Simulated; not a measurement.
Level of theory: DFT PBE, scalar-relativistic, plane waves, PAW. All cells share a 420 eV cutoff and Γ-centred k meshes spaced about 0.3 Å⁻¹ or finer (0.25 for metals, 2π included). No spin polarisation.

Relaxed structures of Al3Si2N3, with energies over the first row. Coordination counts N atoms around Al and Si (those within 1.25 times the shortest such distance or 1.15 times the sum of covalent radii; the shortest distance is added where it is long for a bond; a slash parts the counts of unlike sites).

| # | form | sites | V (Å³/atom) | coordination | ΔE (meV/atom) |
| --- | --- | --- | --- | --- | --- |
| 1 | P3m1 | Al 1b, 1b, 1c; Si 1b, 1c; N 1c, 1c, 1b | 12.6 | Al 3/4, Si 1/6 from 3.6 Å | 0 |
| 2 | Pmm2 | Al 1d, 1a, 1d; Si 1a, 1b; N 1c, 1b, 1c | 12.6 | Al 2/4, Si 2/8 from 3.4 Å | 59 |

A further structure, relaxed alike:

```cif
data_structure
_symmetry_space_group_name_H-M 'Pmm2'
_symmetry_Int_Tables_number 25
_cell_length_a 3.1073
_cell_length_b 6.8686
_cell_length_c 4.7016
_cell_angle_alpha 90.000
_cell_angle_beta 90.000
_cell_angle_gamma 90.000
_cell_volume 100.35
loop_
_atom_site_label
_atom_site_type_symbol
_atom_site_symmetry_multiplicity
_atom_site_Wyckoff_symbol
_atom_site_fract_x
_atom_site_fract_y
_atom_site_fract_z
_atom_site_occupancy
Al1 Al 2 h 0.50000 0.71174 0.47371 1
Al2 Al 1 b 0.00000 0.50000 0.96983 1
Si1 Si 1 c 0.50000 0.00000 0.75085 1
Si2 Si 1 a 0.00000 0.00000 0.12708 1
N1 N 1 d 0.50000 0.50000 0.73312 1
N2 N 2 g 0.00000 0.72245 0.23585 1
```

Problem. Where does it fall in the ranking, and at what energy?

Solution. It is the highest, 114 meV/atom above row 1, with space group Pmm2 (No. 25) and 12.5 Å³/atom. The shortest distance is 1.90 Å (Al–N) in this cell and 1.84 Å (Si–N) in row 1. This cell holds Si–Si chains (shortest 2.35 Å); row 1 holds Si–Si nets (shortest 2.25 Å). Around Al on a site of symmetry m lie 3 N at 1.90–1.92 Å and 1 Si at 2.37 Å; Al on a site of symmetry mm2 is surrounded by 4 N at 1.91–1.97 Å; Si on its first site has 2 Si at 2.35 Å and 2 Al at 2.37 Å; around N on a site of symmetry mm2 lie 4 Al at 1.90–1.91 Å; 2 more sites not described.

Trial moments fell under 0.15 μB along the way in P3m1 and Pmm2; another start might hold them. With atoms moved at random, row 1 and row 2 came back. The further cell had no clear such test and can be a saddle point.

Wall-clock times, where recorded: PBE single point (6 runs, 8 atoms), 6.3 to 11 s each on one thread; PBE cell relaxation (3 runs, 8 atoms), 45 s to 1.9 min each on one thread; PBE phonon run, 6.1 min on 3 threads. They ran on AMD EPYC 9R45 (Zen 5). Launch command of the longest: `dft run input.yaml --threads 3 --pin off --max-ram 7680MiB --backend cpu --events-out ev --progress --plain --runs-dir out`. Each time covers all that its run computed. The hosts were shared with other jobs. The program was a development build.
